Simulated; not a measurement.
Computed with DFT PBE, scalar-relativistic, plane waves, PAW. Cutoff 420 eV, Γ-centred meshes of about 0.25 Å⁻¹ or finer for metals and 0.3 Å⁻¹ for insulators (2π included), Gaussian smearing. Collinear spin where magnetic atoms keep a moment.

Relaxed structures of VGa2N2, with energies over the first row. Coordination counts N atoms around Ga and V (those within 1.25 times the shortest such distance or 1.15 times the sum of covalent radii, 1.27 where that leaves under three).

```tsv
#	form	sites	V (Å³/atom)	coordination	ΔE (meV/atom)	moments
1	P-3m1	V 1a; Ga 2d; N 2d	12.5	V 6, Ga 3	0	ferromagnetic moments up to 0.7 μB
2	P4/mmm	V 1a; Ga 2h; N 2h	12.5	V 8, Ga 1	238	no moments
```

A further structure, relaxed alike (ferromagnetic moments up to 0.6 μB):

```
V Ga N
1.0
     1.48761    0.85887    7.33440
    -1.48761    0.85887    7.33440
     0.00000   -1.71775    7.33440
V Ga N
1 2 2
Direct
  0.00000 0.00000 0.00000
  0.21842 0.21842 0.21842
  0.78158 0.78158 0.78158
  0.39014 0.39014 0.39014
  0.60986 0.60986 0.60986
```

**Question.** Where does it fall in the ranking, and at what energy?

**Answer.** It falls between rows 1 and 2, 29 meV/atom above row 1, with space group R-3m (No. 166) and 11.2 Å³/atom. Counting N atoms around Ga and V, this cell and row 1 both have V 6, Ga 3. V has 6 N at 2.12 Å; around Ga lie 3 N at 2.14 Å; around N lie 3 V at 2.12 Å and 3 Ga at 2.14 Å.

For metals, differences of a few meV/atom aren't resolved. Weakly bound directions are ill-defined at this level, which has no dispersion term (P-3m1), and this can change margins and order among such cells. The magnetic state reached may not be the lowest. Trial moments fell under 0.15 μB along the way in P4/mmm; another start might hold them. Row 1 has imaginary phonons (to 48i cm⁻¹ on its k mesh, which matters in a metal), so it may be a saddle point. Other cells relaxed within their symmetry can be saddle points. Some types were kept out of the candidates beforehand, so the set may lack a known form.

Wall times, where recorded: PBE cell relaxation (4 runs, 5 atoms), 38 s to 3.9 min each on one thread; PBE phonon run, 6.8 min on 3 threads. They ran on Intel Xeon 6975P-C (Granite Rapids). Launch command of the longest: `dft run input.yaml --threads 3 --pin off --max-ram 7680MiB --backend cpu --events-out ev --progress --plain --runs-dir out`. This isn't a like-for-like benchmark. The hosts were shared, so the times are rough. The program was a development build.
